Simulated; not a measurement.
A crystal relaxed with r2SCAN has space group P-4m2 (No. 115) and a = 2.997 Å, c = 8.426 Å.

```json
{"atom": "Xx", "site": "2g", "x": "0.5000", "y": "0.0000", "z": "0.0970"}
{"atom": "B", "site": "1b", "x": "0.5000", "y": "0.5000", "z": "0.0000"}
{"atom": "B", "site": "2e", "x": "0.0000", "y": "0.0000", "z": "0.8020"}
{"atom": "As", "site": "2g", "x": "0.5000", "y": "0.0000", "z": "0.6490"}
{"atom": "B", "site": "1c", "x": "0.5000", "y": "0.5000", "z": "0.5000"}
```

The r2SCAN gap is indirect, 1.11 eV (Γ to Z), below the direct gap of 1.14 eV at Γ. The lowest empty level at Γ lies only 30 meV higher, so the place of the conduction bottom isn't settled. HSE06 gives an indirect gap of 1.62 eV, from Γ to Z; the least direct gap is 1.65 eV at Γ. The lowest empty level at Γ lies only 29 meV higher, so the place of the conduction bottom isn't settled. The PBE gap is indirect, 0.81 eV (Γ to Z), below the direct gap of 0.83 eV at Γ. Least and direct gap differ so little that the kind isn't settled. The lowest empty level at Γ lies only 16 meV higher, so the place of the conduction bottom isn't settled. Meshes: r2SCAN 8×8×4, HSE06 6×6×2, PBE 8×8×4. r2SCAN's ε∞ is 8.0 along x and y, 7.5 along z.

**Question.** Which element is Xx?
A. P
B. N
C. Bi
D. Sb

**Answer.** B. Xx is N: B₂AsN, ordered on the zincblende lattice (P-4m2) with 8 atoms a cell. N has 4 B at 1.71–1.72 Å; B has 4 N at 1.71 Å; B has 2 N at 1.72 Å and 2 As at 1.98 Å; As has 4 B at 1.95–1.98 Å; B has 4 As at 1.95 Å.

Simulation only: spin-unpolarised, and no claim that this is the phase found in nature.

Spin-orbit coupling is left out.

The meshes of the hybrids are coarse, so their gaps aren't converged to the digits shown.

Run times: 7 timed runs behind this (inputs of 8 atoms) needed 6 s to 2.7 min of wall time each (median 26 s), on 4 threads of Arm Neoverse V1. Among them: PBE band structure, 6 s; r2SCAN single point, 7.5 s; PBE relaxation, 22 s; r2SCAN relaxation, 26 s; HSE06 single point, 51 s. Launch command: `dft run input.yaml --threads 4 --pin off --max-ram 6451MiB --backend cpu --events-out ev --progress --plain --runs-dir out`. The times give a sense of scale, and aren't a controlled comparison. The hosts were shared, and the program was a development build.
